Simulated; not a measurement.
This guess for Ga₃As₄Se is about to be relaxed.

```cif
data_structure
_symmetry_space_group_name_H-M 'P3m1'
_symmetry_Int_Tables_number 156
_cell_length_a 4.0000
_cell_length_b 4.0000
_cell_length_c 13.8000
_cell_angle_alpha 90.000
_cell_angle_beta 90.000
_cell_angle_gamma 120.000
_cell_volume 191.22
loop_
_atom_site_label
_atom_site_type_symbol
_atom_site_symmetry_multiplicity
_atom_site_Wyckoff_symbol
_atom_site_fract_x
_atom_site_fract_y
_atom_site_fract_z
_atom_site_occupancy
Ga1 Ga 1 b 0.33333 0.66667 0.06000 1
Ga2 Ga 1 c 0.66667 0.33333 0.29700 1
Ga3 Ga 1 a 0.00000 0.00000 0.53400 1
As1 As 1 b 0.33333 0.66667 0.23700 1
As2 As 1 c 0.66667 0.33333 0.47400 1
As3 As 1 a 0.00000 0.00000 0.71200 1
As4 As 1 b 0.33333 0.66667 0.78400 1
Se1 Se 1 a 0.00000 0.00000 0.00000 1
```

These are results of an electronic-structure code, DFT PBE, scalar-relativistic, plane waves, PAW, not measurements. Cutoff 420 eV, Gaussian smearing, Γ-centred meshes. Cell and atoms relax first on a coarse mesh, the cell is then made exact in the group found at 0.06 to 0.08 Å, and last on a converged mesh; the steps can't lower the symmetry of their start. No spin polarisation.

A guess keeps its type if space group and coordination stay and the shape of the cell changes little (axis ratios within about 15 %, angles within 6°); the volume may change.

**Question.** Does it keep its structure type, or change into something else?

**Answer.** It keeps its type. The symmetry stays P3m1 (No. 156). The volume per atom grows by 7.1 %, from 23.9 to 25.6 Å³. The shortest distance goes from 2.44 Å (Ga–As) to 2.47 Å (Ga–As). The ratio c/a of the conventional cell changes by a factor of 1.05. Counting neighbours within 15 % of an atom's shortest distance, the start has As 3/4, Ga 4, Se 3 and the end As 3/4, Ga 4, Se 3.

The zero of energy is the elements' standard structures at the same level; no fitted shifts are applied.

**Question.** At what energy does it end?

**Answer.** −0.23 eV/atom. A negative formation energy is needed for stability but isn't enough: competing phases decide.

The last run used a 12×12×2 mesh (in the run's order of axes) for its 8-atom cell and Gaussian smearing of 0.10 eV. Weakly bound directions are ill-defined at this level, which has no dispersion term. An odd number of electrons in the primitive cell allows no gap without spin; a larger cell or a magnetic state could open one. The cell is a metal run without spin; a magnetic state may lie lower. The reference forms of As and Se are held partly by dispersion forces, which this level lacks. A later test with randomly moved atoms came back to the same energy, though modes that don't fit the test's cell weren't probed.

In counts of neighbours, a slash parts the counts of unlike sites.

Cost: of two of the runs behind this (PBE cell relaxation; inputs of 8 atoms), the shorter needed 94 s of wall time and the longer 5.1 min, on one thread of Intel Xeon at 2.5 GHz (Skylake/Cascade Lake). Launch command: `dft run input.yaml --threads 1 --pin off --max-ram 2560MiB --backend cpu --events-out ev --progress --plain --runs-dir out`. The hosts were shared, so the times are rough. The program was a development build.
